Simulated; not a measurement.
# (Al,Ga)As: orderings on the zincblende lattice

Small ordered supercells, each relaxed with r2SCAN; x is the share of Ga. They stand for particular orderings, not for the random alloy. The cells were built from prototypes, so some may not be known phases; spin polarisation is off.

- Al3GaAs4 (R3m, 8 atoms): space group R3m (No. 160), trigonal; conventional cell a = 4.015 Å, c = 39.295 Å, 22.85 Å³ an atom. Al has 4 As at 2.46 Å; Ga has 4 As at 2.46 Å; As has 4 Al at 2.46 Å; As has 3 Al at 2.46 Å and 1 Ga at 2.46 Å; As has 1 Al at 2.46 Å and 3 Ga at 2.46 Å.
- Al2GaAs3 (P3m1, 6 atoms): space group P3m1 (No. 156), trigonal; conventional cell a = 4.014 Å, c = 9.820 Å, 22.84 Å³ an atom. Around Al lie 4 As at 2.46 Å; around Al lie 4 As at 2.45–2.46 Å; around Ga lie 4 As at 2.46 Å; around As lie 4 Al at 2.46 Å; around As lie 3 Al at 2.45 Å and 1 Ga at 2.46 Å; around As lie 1 Al at 2.46 Å and 3 Ga at 2.46 Å.
- AlGaAs2 (P-4m2, 4 atoms): the symmetry is P-4m2 (No. 115, tetragonal); conventional cell a = 4.016 Å, c = 5.662 Å, 22.83 Å³ an atom. Around Al lie 4 As at 2.45 Å; around As lie 2 Al at 2.45 Å and 2 Ga at 2.46 Å; around Ga lie 4 As at 2.46 Å.
- AlGa2As3 (P3m1, 6 atoms): it is trigonal, P3m1 (No. 156); a = 4.012 Å, c = 9.811 Å in the conventional setting, 22.80 Å³ an atom. Al has 4 As at 2.45–2.46 Å; Ga has 4 As at 2.46 Å; Ga has 4 As at 2.45–2.46 Å; As has 3 Al at 2.45 Å and 1 Ga at 2.46 Å; As has 4 Ga at 2.45–2.46 Å; As has 1 Al at 2.46 Å and 3 Ga at 2.46 Å.
- AlGa3As4 (R3m, 8 atoms): space group R3m (No. 160), trigonal; conventional cell a = 4.011 Å, c = 39.251 Å, 22.79 Å³ an atom. Al has 4 As at 2.45–2.46 Å; Ga has 4 As at 2.46 Å; Ga has 4 As at 2.45 Å; Ga has 4 As at 2.45–2.46 Å; As has 3 Al at 2.45 Å and 1 Ga at 2.46 Å; As has 4 Ga at 2.45–2.46 Å; As has 4 Ga at 2.45 Å; As has 3 Ga at 2.46 Å and 1 Al at 2.46 Å.
- AlGa3As4 (I-42m, 8 atoms): the symmetry is I-42m (No. 121, tetragonal); conventional cell a = 5.670 Å, c = 11.341 Å, 22.79 Å³ an atom. Al has 4 As at 2.45 Å; As has 3 Ga at 2.45–2.46 Å and 1 Al at 2.45 Å; Ga has 4 As at 2.46 Å; Ga has 4 As at 2.45 Å.

The end members (d direct, i indirect):

| cell | x | volume (Å³/atom) | gap, PBE (eV) | gap, r2SCAN (eV) | gap, HSE06 (eV) |
| --- | --- | --- | --- | --- | --- |
| AlAs (zincblende) | 0 | 22.88 | 1.46 i (Γ → X) | 1.81 i (Γ → X) | 2.09 i (Γ → X) |
| GaAs (zincblende) | 1 | 22.74 | 0.47 d (Γ) | 0.96 d (Γ) | 1.36 d (Γ) |

Question: Estimate the gaps of AlGa2As3 (P3m1, 6 atoms), x = 0.667, and set its volume against the straight line.

Answer: 22.80 Å³ an atom (0.0 % from the straight line); PBE 0.78 d (Γ), r2SCAN 1.26 d (Γ), HSE06 1.65 d (Γ) eV.

Question: Estimate the gaps of Al2GaAs3 (P3m1, 6 atoms), x = 0.333, and set its volume against the straight line.

Answer: 22.84 Å³ an atom (0.0 % from the straight line); PBE 1.13 d (Γ), r2SCAN 1.60 d (Γ), HSE06 1.98 d (Γ) eV.

Question: Estimate the gaps of AlGaAs2 (P-4m2, 4 atoms), x = 0.500, and set its volume against the straight line.

Answer: 22.83 Å³ an atom (+0.1 % from the straight line); PBE 1.07 d (Γ), r2SCAN 1.47 i (Γ → R), HSE06 1.87 i (Γ → R) eV.

Question: Estimate the gaps of Al3GaAs4 (R3m, 8 atoms), x = 0.250, and set its volume against the straight line.

Answer: 22.85 Å³ an atom (0.0 % from the straight line); PBE 1.23 d (Γ), r2SCAN 1.70 d (Γ), HSE06 2.04 i (Γ → F) eV.

The runs are scalar-relativistic, without spin-orbit coupling.

The meshes of the hybrids are coarse, so their gaps aren't converged to the digits shown.

Timing: 42 timed runs behind this (inputs of 2 to 8 atoms) took 0.92 s to 4.4 min of wall time each (median 19 s), on 2 to 4 threads of various AMD EPYC, Arm Neoverse and Intel Xeon processors (where recorded), plus one NVIDIA H100 GPU for one of the runs. For example: PBE band structure (8 runs), 0.92 to 36 s each on 2 to 4 threads; r2SCAN single point (8 runs), 1.4 to 53 s each on 2 to 4 threads; r2SCAN relaxation (8 runs), 4.5 s to 2.2 min each on 2 to 4 threads; PBE relaxation (8 runs), 3.3 s to 3.5 min each on 2 to 4 threads; HSE06 single point (8 runs), 25 s to 4.4 min each on 2 to 4 threads, plus one NVIDIA H100 GPU for one of the runs. Launch command of the longest: `dft run input.yaml --threads 4 --pin off --max-ram 6451MiB --backend cpu --events-out ev --progress --plain --runs-dir out`. The times give a sense of scale, and aren't a controlled comparison. Some hosts were shared, so the times are rough. The program was a development build.
